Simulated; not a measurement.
Molecular dynamics on a 2×2×2 supercell (24 atoms) of HgF2 (fluorite), relaxed with r2SCAN. Forces come from PBEsol in a PAW code: a Nosé-Hoover thermostat at fixed volume, 300 K, steps of 1 fs. Spin polarisation is off, nuclei are classical, and the run is far too short for thermal averages.

```yaml
crystal:
  lattice:
    - [0.0, 5.5466893631, 5.5466893631]
    - [5.5466893631, 0.0, 5.5466893631]
    - [5.5466893631, 5.5466893631, 0.0]
  atoms:
    - { symbol: Hg, position: [0.0, 0.0, 0.0] }
    - { symbol: F, position: [0.125, 0.125, 0.125] }
    - { symbol: F, position: [0.375, 0.375, 0.375] }
    - { symbol: Hg, position: [0.0, 0.0, 0.5] }
    - { symbol: F, position: [0.125, 0.125, 0.625] }
    - { symbol: F, position: [0.375, 0.375, 0.875] }
    - { symbol: Hg, position: [0.0, 0.5, 0.0] }
    - { symbol: F, position: [0.125, 0.625, 0.125] }
    - { symbol: F, position: [0.375, 0.875, 0.375] }
    - { symbol: Hg, position: [0.0, 0.5, 0.5] }
    - { symbol: F, position: [0.125, 0.625, 0.625] }
    - { symbol: F, position: [0.375, 0.875, 0.875] }
    - { symbol: Hg, position: [0.5, 0.0, 0.0] }
    - { symbol: F, position: [0.625, 0.125, 0.125] }
    - { symbol: F, position: [0.875, 0.375, 0.375] }
    - { symbol: Hg, position: [0.5, 0.0, 0.5] }
    - { symbol: F, position: [0.625, 0.125, 0.625] }
    - { symbol: F, position: [0.875, 0.375, 0.875] }
    - { symbol: Hg, position: [0.5, 0.5, 0.0] }
    - { symbol: F, position: [0.625, 0.625, 0.125] }
    - { symbol: F, position: [0.875, 0.875, 0.375] }
    - { symbol: Hg, position: [0.5, 0.5, 0.5] }
    - { symbol: F, position: [0.625, 0.625, 0.625] }
    - { symbol: F, position: [0.875, 0.875, 0.875] }
kpoints:
  mp_grid: { grid: [2, 2, 2] }
hamiltonian:
  xc: pbesol
scf:
  occupations: { method: fermi_dirac, width: 0.026 }
md:
  ensemble: nvt_nose_hoover
  temperature: 300
  timestep: 1.0
  n_steps: 40
  initial_velocities: maxwell_boltzmann
  seed: 15
```

Command: `dft run input.yaml --threads 4 --pin off --max-ram 3686MiB --backend cpu --events-out ev --progress --plain --runs-dir out`.

**Question.** It ran on 4 threads of Intel(R) Xeon(R) Processor @ 2.70GHz, on a shared host, load about 0.9 per core. About how long did it take, and how much host memory at the peak?

**Answer.** About 3.3 min, with a peak of 1.6 GiB.

```tsv
step	t (fs)	T (K)	free energy F from step 0 (meV/atom)	kinetic energy (meV/atom)	largest force (eV/Å)
0	0	300	0.0	37.2	0.00
1	1	300	0.1	37.1	0.05
2	2	298	0.2	36.9	0.09
3	3	296	0.5	36.6	0.13
4	4	293	0.9	36.3	0.18
5	5	289	1.4	35.8	0.22
6	6	284	2.0	35.2	0.26
7	7	279	2.7	34.5	0.30
8	8	273	3.4	33.8	0.34
9	9	266	4.2	32.9	0.37
10	10	259	5.1	32.0	0.41
11	11	251	6.1	31.1	0.44
12	12	243	7.1	30.1	0.47
13	13	235	8.1	29.1	0.50
14	14	227	9.1	28.1	0.53
15	15	218	10.2	27.0	0.56
16	16	209	11.3	26.0	0.58
17	17	201	12.3	24.9	0.60
18	18	193	13.4	23.9	0.62
19	19	184	14.4	22.9	0.64
20	20	177	15.4	21.9	0.66
21	21	169	16.3	20.9	0.68
22	22	162	17.2	20.0	0.71
23	23	155	18.1	19.2	0.73
24	24	149	18.9	18.4	0.74
25	25	143	19.6	17.7	0.76
26	26	138	20.3	17.1	0.77
27	27	133	20.9	16.5	0.78
28	28	129	21.4	16.0	0.78
29	29	126	21.8	15.6	0.78
30	30	123	22.2	15.2	0.79
31	31	121	22.5	15.0	0.79
32	32	119	22.7	14.8	0.79
33	33	118	22.9	14.6	0.79
34	34	118	23.0	14.6	0.79
35	35	118	23.0	14.6	0.78
36	36	118	23.0	14.7	0.78
37	37	119	22.9	14.8	0.77
38	38	121	22.8	15.0	0.76
39	39	123	22.6	15.2	0.77
40	40	125	22.4	15.4	0.78
```

The temperature starts at 300 K, is lowest at step 34 (118 K, 34 fs) and ends at 125 K. The thermostat hasn't had time to restore it. The atoms start on their lattice sites with kinetic energy alone, so much of it first passes into potential energy. By the last step the atoms have moved 0.15 Å in the root mean square, the drift of the whole cell taken out, 0.29 Å at most.

Positions (Å) and forces (eV/Å) at step 40:
```
Hg   0.004   0.055   0.021     0.078  -0.229  -0.036
F    1.502   1.274   1.453    -0.509   0.296  -0.145
F    4.282   4.336   3.975    -0.481  -0.236   0.128
Hg   2.760   2.764  -0.027     0.231  -0.059   0.056
F    4.224   3.997   1.256    -0.064   0.465   0.273
F    6.879   6.892   4.220     0.010   0.329   0.043
Hg   2.755   0.019   2.798     0.636  -0.356   0.034
F    4.185   1.417   4.123    -0.304   0.195   0.241
F    6.837   4.018   6.770     0.270   0.037   0.320
Hg   5.563   2.817   2.738     0.124  -0.187  -0.163
F    6.980   4.147   4.056    -0.049   0.151  -0.038
F    9.639   7.034   6.916     0.321  -0.568  -0.001
Hg  -0.013   2.740   2.834     0.162   0.095   0.047
F    1.452   4.079   4.183     0.167   0.045  -0.216
F    4.284   6.857   6.949    -0.225   0.050  -0.067
Hg   2.709   5.538   2.753     0.354  -0.609   0.339
F    4.039   6.891   4.132     0.178   0.392   0.058
F    7.042   9.709   6.811    -0.187  -0.284   0.091
Hg   2.845   2.750   5.568    -0.236   0.334  -0.282
F    4.249   4.076   7.054    -0.297   0.276  -0.307
F    6.838   7.071   9.812    -0.008  -0.388  -0.022
Hg   5.531   5.547   5.517    -0.091  -0.293   0.238
F    6.918   6.691   7.108    -0.075   0.551  -0.393
F    9.755   9.784   9.769    -0.005  -0.007  -0.198
```
